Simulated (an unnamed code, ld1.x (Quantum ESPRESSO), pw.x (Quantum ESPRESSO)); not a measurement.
**V (diamond): variants of one PAW potential in the solid**

vanadium, PAW, made with ld1.x (Quantum ESPRESSO) 7.5 (PBE, scalar-relativistic). Core [Ne], reference 3s2 3p6 3d3 4s2 4p0. Waves: 3s (bound): rcut 1.25, rcutus 1.35 bohr; 4s (bound): rcut 1.25, rcutus 1.35 bohr; 3p (bound): rcut 1.40, rcutus 1.55 bohr; 4p (bound, empty): rcut 1.40, rcutus 1.55 bohr; 3d (bound): rcut 1.75, rcutus 2.25 bohr; 3d channel at 0.15 Ry: rcut 1.75, rcutus 2.25 bohr. Local part: all-electron potential smoothed inside 1.90 bohr (lloc = -1). Core correction: a·sin(br)/r model core inside 1.00 bohr. Augmentation charge: BESSEL, radius 1.05 bohr.

Crystal test: diamond V in pw.x 7.5, no spin, 9³ k-points, Fermi–Dirac smearing 0.01 Ry, cutoffs set for each file from its atomic test. The reference is all-electron LAPW (unnamed code) with the same functional, mesh and smearing; V0 and B0 come from Birch–Murnaghan fits to the pressures at five volumes. Errors are pseudo minus all-electron; Δ is the rms difference of the E(V) curves that follow from these fits, minima aligned, over ±6 % about the mean V0. Mesh and smearing are coarse, so the numbers serve the comparison and aren't converged zero-temperature values; the lattice is a test structure that the element need not adopt.

All-electron: a0 = 5.327 Å (V0 = 18.90 Å³/atom), B0 = 59.8 GPa.

```csv
change,cutoffs (Ry),pw.x,a0 (Å),a0 error (%),B0 error (%),Δ (meV/atom),mean pressure error (GPa)
base,75/600,converged,5.334,+0.13,-1.0,1.0,+0.24
"all radii but the core radius scaled by about 1.37 (s 1.84, p 2.12, d 3.08 bohr, rcut 1.72/1.92/2.40); local potential all-electron potential smoothed inside 2.60 bohr (lloc = -1); augmentation BESSEL, radius 1.44 bohr",50/400,failed after 1 of 5 volumes: no self-consistency to 1e-9 Ry within 70 iterations,–,–,–,–,–
core correction a·sin(br)/r model core inside 1.14 bohr,75/600,converged,5.334,+0.13,-0.9,1.0,+0.24
"waves 3d (bound): rcut 1.75, rcutus 3.06 bohr; 3d channel at 0.15 Ry: rcut 1.75, rcutus 3.06 bohr",75/600,failed: no self-consistency to 1e-9 Ry within 70 iterations,–,–,–,–,–
"augmentation PSQ, inside the norm-conserving radii",75/600,failed: no self-consistency to 1e-9 Ry within 70 iterations,–,–,–,–,–
```

**Question.** Give the row for: wave 3d channel at 0.15 Ry: rcut 1.75, rcutus 2.25 bohr becomes 3d channel at 0.53 Ry: rcut 1.75, rcutus 2.25 bohr.

**Answer.** pw.x: converged; mean pressure error (GPa): -0.44; a0 (Å): 5.314; a0 error (%): -0.26; B0 error (%): -0.9; Δ (meV/atom): 1.9.

Time and hardware: 6 of the runs behind this took 2.9 to 5.1 s of wall time each (median 4.2 s), on one thread of AMD EPYC 7R43. The hosts were shared, so the times are rough.
